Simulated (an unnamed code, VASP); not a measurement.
# One calculation of ZrS2, two programs

```
CELL_PARAMETERS angstrom
1.83946 1.06201 5.98935
-1.83946 1.06201 5.98935
0.00000 -2.12402 5.98935
ATOMIC_POSITIONS crystal
Zr 0.00000 0.00000 0.00000
S 0.25323 0.25323 0.25323
S 0.74677 0.74677 0.74677
```

The cell was built by a generator and needn't be a form met in nature.

Alike in both runs: task single point; functional PBE; k mesh 6 × 6 × 6; no spin polarisation.

|  | VASP | unnamed code |
| --- | --- | --- |
| version | VASP 6.6.1 | unnamed code |
| potentials or method | VASP PAW PBE potentials, release 64 (Zr_sv, S) | plane waves, PAW |
| plane-wave cutoff (eV) | 520 | 420 |
| occupations | gaussian, width 0.01 eV | fixed |
| valence electrons in the cell | 24 | 24 |

```tsv
	VASP	unnamed code	unnamed code less VASP
gap on the k mesh at the Fermi level (eV)	0.85	0.85	+0.001
pressure (GPa)	1.3	1.3	+0.05
largest component of the traceless stress (GPa)	0.58	0.54	-0.035
rms of the force components (eV/Å)	0.015	0.011	-0.0031
```

Atom by atom the forces differ by 0.003 eV/Å (rms over components).

A k mesh can miss the band edges. PBE gaps usually lie below the measured ones, often by a third to a half.

Time and hardware:

|  | VASP | unnamed code |
| --- | --- | --- |
| wall time | not given | 1.1 s |
| run on | 1 core | 4 threads |
| processor | Intel Xeon Platinum 8488C (Sapphire Rapids) | not recorded |
| launch command | `mpirun -np 1 vasp_std > vasp.out` | `dft run input.yaml --threads 4 --pin off --max-ram 3686MiB --backend cpu --events-out ev --progress --plain --runs-dir out` |

Each run was timed once on a shared host, so it is rough. A run may also have computed things that aren't shown. The unnamed code was a development build.
